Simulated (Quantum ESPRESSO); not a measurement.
The system is GaF.

```
CELL_PARAMETERS angstrom
2.88766 0.00000 0.00000
0.00000 2.88766 0.00000
0.00000 0.00000 3.91613
ATOMIC_POSITIONS crystal
Ga 0.00000 0.00000 0.00000
F 0.50000 0.50000 0.50000
```

The cell was built by a generator and needn't be a form met in nature.

```yaml
Program: Quantum ESPRESSO 7.5
Task: phonons
Functional: LDA
Potentials_or_basis: PseudoDojo 0.4.1 SR LDA standard
Cutoff: 1143 eV
Density_cutoff: 4572 eV
k_mesh: 8 × 8 × 6
Occupations: fermi-dirac, width 0.05 eV
Spin: no spin polarisation
Form_of_the_LDA_correlation: PW92
Mixing_beta: 0.5
Most_SCF_iterations: 120
SCF_threshold: 4e-10 Ry
```

Task: Where do the zone-centre optical modes lie?

Result: A2u at 230i cm⁻¹ (IR); Eu at 144i cm⁻¹ (IR). Imaginary frequencies mark an instability of this cell.

Optical modes at Γ, degenerate ones joined:
```csv
cm⁻¹,components,symmetry,active in
230i,1,A2u,IR
144i,2,Eu,IR
```

Caveat: the mesh is thin for the phonons of a metal; some modes are imaginary; the cell is more than 3 GPa from zero pressure, which shifts response properties.

Cost: the LDA phonon run behind this took 26 min on one thread of Intel Xeon at 2.5 GHz (Skylake/Cascade Lake). The host was shared with other jobs, which can slow a run.
